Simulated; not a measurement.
GaAs:

```xyz
2
Lattice="3.8101 0.0000 0.0000 0.0000 3.8101 0.0000 0.0000 0.0000 2.7389" Properties=species:S:1:pos:R:3 pbc="T T T"
Ga    1.9051    1.9051    1.3695
As    0.0000    0.0000    1.3695
```

The cell was built by a generator and needn't be a form met in nature.

```yaml
Program: an electronic-structure code
Task: single point
Functional: PBE
Potentials_or_basis: built-in PAW
Cutoff: "420 eV (not typed: the program's choice for these potentials)"
k_mesh: 7 × 7 × 10
Occupations: fermi-dirac, width 0.05 eV
Spin: no spin polarisation
```

On this cell: pressure 0.1 GPa; largest force under 0.003 eV/Å; band gap on the k mesh none (metal or under the smearing width).

The same run follows on a disturbed copy (atoms moved at random, drawn with an rms of 0.05 Å):

```
Ga As
1.0
     3.81014    0.00000    0.00000
     0.00000    3.81014    0.00000
     0.00000    0.00000    2.73891
Ga As
1 1
Direct
  0.48963 0.49638 0.49838
  0.00530 0.00310 0.50357
```

What does the disturbed cell give?

The energy (extrapolated to zero smearing) moves by +3.1 meV/atom; pressure 0.2 GPa; largest force 0.192 eV/Å; band gap on the k mesh none (metal or under the smearing width).

Forces in eV/Å, atoms in the order of the input:
```
Ga   0.176  0.077  0.009
As  -0.176 -0.077 -0.009
```

Stress tensor (GPa, compression positive):
```
 1.76  0.20 -0.01
 0.20  1.80  0.00
-0.01  0.00 -2.85
```

Of two timed runs behind this (PBE single point; inputs of 2 atoms), the shorter took 2.2 s of wall time and the longer 9.2 s, on one thread of Intel Xeon at 2.3 GHz. Launch command: `dft run input.yaml --threads 1 --pin off --max-ram 3584MiB --backend cpu --events-out ev --progress --plain --runs-dir out`. The hosts were shared, so the times are rough. The program was a development build.
